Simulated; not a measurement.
All numbers below come from DFT PBE, scalar-relativistic, plane waves, PAW. All cells share a 420 eV cutoff and Γ-centred k meshes spaced about 0.3 Å⁻¹ or finer (0.25 for metals, 2π included). No spin polarisation.

All energies are static (0 K, no zero-point motion).

Two relaxed structures of TeW:

A. Space group P6_3/m (No. 176), hexagonal, a = 9.557 Å, c = 4.562 Å. Around Te lie 4 W at 2.86–2.87 Å; around W lie 6 W at 2.69–2.76 Å and 4 Te at 2.86–2.87 Å.

B. Space group P4/nmm (No. 129), tetragonal, a = 3.903 Å, c = 7.503 Å. Around Te lie 4 W at 2.77 Å; W has 4 W at 2.76 Å and 4 Te at 2.77 Å.

Question: Which form is favoured at zero pressure, and by what margin per atom?

Answer: A is lower, by 0.31 eV/atom. A has space group P6_3/m (No. 176), 30.1 Å³/atom and no gap on its mesh; B has space group P4/nmm (No. 129), 28.6 Å³/atom and no gap. Both come from trial cells of a structure search.

Weakly bound directions are ill-defined at this level, which has no dispersion term (P6_3/m, P4/nmm), and this can change margins and order among such cells. Spin–orbit coupling, which can matter for Te and W, is left out. With atoms moved at random, A came back. B had no clear such test and can be a saddle point.

Of two of the runs behind this (PBE cell relaxation; inputs of 4 to 12 atoms), the shorter took 81 s of wall time and the longer 6.2 min, on one thread of Intel Xeon 6975P-C (Granite Rapids). Launch command: `dft run input.yaml --threads 1 --pin off --max-ram 2560MiB --backend cpu --events-out ev --progress --plain --runs-dir out`. The hosts were shared, and the program was a development build.
